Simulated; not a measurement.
# One structure, 3 elements: Na2Fe, Na2Ru, Na2Os

Plane-wave DFT with scalar-relativistic PAW potentials, cutoff 420 eV, Γ-centred meshes chosen by cell and gap, Gaussian smearing with energies taken to zero width. Every cell was relaxed (cell and atoms) in a run of its own, within the symmetry of its start. Functional: PBE.

All members share space group P6/mmm and the same sites; only the element on one set of sites changes (Fe, Ru, Os). Members needn't be the stable form of their composition. Energies over the elements, where given, are against the elements' standard states in the same functional (H₂, N₂, O₂ and halogens uncorrected, Hg as a solid). The first member:

Space group P6/mmm (No. 191). a = 5.311 Å, b = 5.311 Å, c = 2.691 Å, α = 90.00°, β = 90.00°, γ = 120.00°
```
atom site symmetry x y z
  Na    2d      -6m2  0.3333  0.6667  0.5000
  Fe    1a     6/mmm  0.0000  0.0000  0.0000
```

| compound | V (Å³/atom) | a (Å) | c (Å) | energy over elements (eV/atom) | largest moment (μB) |
| --- | --- | --- | --- | --- | --- |
| Na2Fe | 21.91 | 5.311 | 2.691 | 0.758 | 2.99 |
| Na2Os | 19.08 | 5.151 | 2.491 | 0.833 | no spin |

Problem. Predict the member with Ru.

Solution. V (Å³/atom) 19.32, a (Å) 5.169, c (Å) 2.505, energy over elements (eV/atom) 0.727, largest moment (μB) no spin. Interpolating linearly in period between Fe and Os would give 20.49 Å³/atom (6.1 % too large), with 0.795 eV/atom over the elements. Over the whole series the volume shrinks at each step down the group; all are metallic on the mesh; none is bound against its elements in this structure, and Ru comes closest. Os is no larger than Ru here (19.08 against 19.32 Å³/atom), as one expects from the lanthanide contraction and relativistic shrinking of 6s.

Spin-orbit coupling is left out, which matters for the bands of heavy elements. Only parallel moments were tried here. Magnetic cells started from one order each; another order can shift an energy by tens of meV per atom.

Timing: 7 timed runs behind this needed 2.2 to 84 s of wall time each (median 18 s), on 1 to 4 threads of Intel Xeon 6975P-C (Granite Rapids), where recorded. Launch command of the longest: `dft run input.yaml --threads 1 --pin off --max-ram 2560MiB --backend cpu --events-out ev --progress --plain --runs-dir out`. Some hosts were shared, and the program was a development build.
